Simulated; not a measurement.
Level of theory: DFT PBE, scalar-relativistic, plane waves, PAW. All cells share a 420 eV cutoff and Γ-centred k meshes spaced at most about 0.3 Å⁻¹ (about 0.25 or finer for metals, 2π included). No spin polarisation.

Temperature and zero-point effects are left out.

Question: Order these relaxed structures of ScW by energy, lowest first, with the energy over the lowest of them.
A.

```cif
data_structure
_symmetry_space_group_name_H-M 'P4/mmm'
_symmetry_Int_Tables_number 123
_cell_length_a 2.7847
_cell_length_b 2.7847
_cell_length_c 4.7540
_cell_angle_alpha 90.000
_cell_angle_beta 90.000
_cell_angle_gamma 90.000
_cell_volume 36.87
loop_
_atom_site_label
_atom_site_type_symbol
_atom_site_symmetry_multiplicity
_atom_site_Wyckoff_symbol
_atom_site_fract_x
_atom_site_fract_y
_atom_site_fract_z
_atom_site_occupancy
Sc1 Sc 1 d 0.50000 0.50000 0.50000 1
W1 W 1 a 0.00000 0.00000 0.00000 1
```

B.

```cif
data_structure
_symmetry_space_group_name_H-M 'Cmme'
_symmetry_Int_Tables_number 67
_cell_length_a 3.2921
_cell_length_b 4.7030
_cell_length_c 19.7388
_cell_angle_alpha 90.000
_cell_angle_beta 90.000
_cell_angle_gamma 90.000
_cell_volume 305.61
loop_
_atom_site_label
_atom_site_type_symbol
_atom_site_symmetry_multiplicity
_atom_site_Wyckoff_symbol
_atom_site_fract_x
_atom_site_fract_y
_atom_site_fract_z
_atom_site_occupancy
Sc1 Sc 4 g 0.50000 0.25000 0.28375 1
Sc2 Sc 4 g 0.50000 0.75000 0.43080 1
W1 W 4 g 0.50000 0.75000 0.94505 1
W2 W 4 g 0.50000 0.25000 0.83590 1
```

C.

```cif
data_structure
_symmetry_space_group_name_H-M 'P4/nmm:1'
_symmetry_Int_Tables_number 129
_cell_length_a 3.2395
_cell_length_b 3.2395
_cell_length_c 7.5808
_cell_angle_alpha 90.000
_cell_angle_beta 90.000
_cell_angle_gamma 90.000
_cell_volume 79.55
loop_
_atom_site_label
_atom_site_type_symbol
_atom_site_symmetry_multiplicity
_atom_site_Wyckoff_symbol
_atom_site_fract_x
_atom_site_fract_y
_atom_site_fract_z
_atom_site_occupancy
Sc1 Sc 2 c 0.00000 0.50000 0.32722 1
W1 W 2 c 0.00000 0.50000 0.90737 1
```

Answer: C (0 meV/atom), B (86 meV/atom), A (231 meV/atom). Forms: C P4/nmm; B Cmme; A CuAu (L1_0) type, P4/mmm. Counting all near atoms (those within 1.25 times the shortest distance at each site; a plus sign parts nearer from farther groups; a slash parts the counts of unlike sites): C has Sc 13, W 13; B has Sc 4+6/6+6, W 8+6; A has Sc 4+8, W 4+8. All come from invented guesses. The lowest form computed isn't among them: it has space group P4/nmm (No. 129), 20.0 Å³/atom and lies 16 meV/atom below the best shown. Even the lowest of the cells shown lies +0.11 eV/atom against the elements.

These runs have no spin–orbit coupling, which can matter for W. Cells relaxed within their symmetry can be saddle points. Some candidate types were left out of the draw beforehand, so a known form may be missing.
